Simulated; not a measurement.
# Calculated quadrupolar parameters for FeBiO₃ at a changed volume

The cell is a structure deposited in the COD, relaxed with PBE at fixed cell and then changed (volume scaled by 1.02, ions relaxed).

```
Fe Bi O
1.0
     2.80316    1.61840    2.31278
    -2.80316    1.61840    2.31278
     0.00000   -3.23680    2.31278
Fe Bi O
1 1 3
Direct
  0.50000 0.50000 0.50000
  0.00000 0.00000 0.00000
  0.00000 0.50000 0.50000
  0.50000 0.00000 0.50000
  0.50000 0.50000 0.00000
```

Atoms are numbered from 1 in the order listed; like atoms form one site, named after its first atom.

Computed with an electronic-structure code: DFT, PBE, plane waves and PAW, scalar-relativistic, collinear spin, 420 eV cutoff, Γ-centred 12×12×12 k-points, Fermi–Dirac smearing 0.05 eV. Start moments as typed (μB): 5 on each Fe, none on the rest. The program fits them to the shells of the files, so those used differ somewhat.

Conventions: |V_zz| ≥ |V_yy| ≥ |V_xx|, η = (V_xx − V_yy)/V_zz, C_Q = eQV_zz/h. ν_Q = 3|C_Q|/[2I(2I − 1)].

209Bi: I = 9/2, Q = -516.0 mb; ¹⁷O: I = 5/2, Q = -25.58 mb. Quadrupole moments are those of Pyykkö's year-2017 table.

```
site  atoms (order as listed)                                           first shell  C_Q (MHz)     η  ν_Q (MHz)
  Bi                        2                                   12 O at 2.80–2.82 Å      -12.5  0.00      0.522
   O                  3, 4, 5  2 Fe at 1.99 Å, angle 180°; also 4 Bi at 2.80–2.82 Å      -2.49  0.07      0.373
```

An axis of threefold or higher order runs through Bi, so V_zz lies along it and η is zero. At O V_zz points along the line of its two bonds (within 2°).

Fe has no stable isotope with a ground-state quadrupole moment in the table, so these sites are left out.

The run finds no gap above 0.1 eV (a metal, or nearly one), so the gradients can move by 10 % or more with the k-mesh. Spin–orbit coupling is left out, which by the program's warning shifts gradients at and beside heavy atoms such as Bi by some per cent, and by up to a factor of two. Semilocal functionals can leave a metal where correlation in the d or f shell opens a gap in the real compound, and that would change the values at and beside Fe. At this changed cell the PBE pressure is -12 GPa. Measured BiFeO3 orders antiferromagnetically, but in this run all moments are parallel, as the start or the cell imposes: fields and spin densities carried over to other atoms belong to this order alone, and gaps, moments and gradients can differ too.

Time and hardware: the run behind this (5 atoms in its input) took 55 s (wall time) on one thread of Intel Xeon 6975P-C (Granite Rapids), with a peak memory of 0.96 GiB. Command: `dft run input.yaml --threads 1 --pin off --max-ram 3072MiB --backend cpu --events-out ev --progress --plain --runs-dir out`. The host was shared, and the program was a development build.
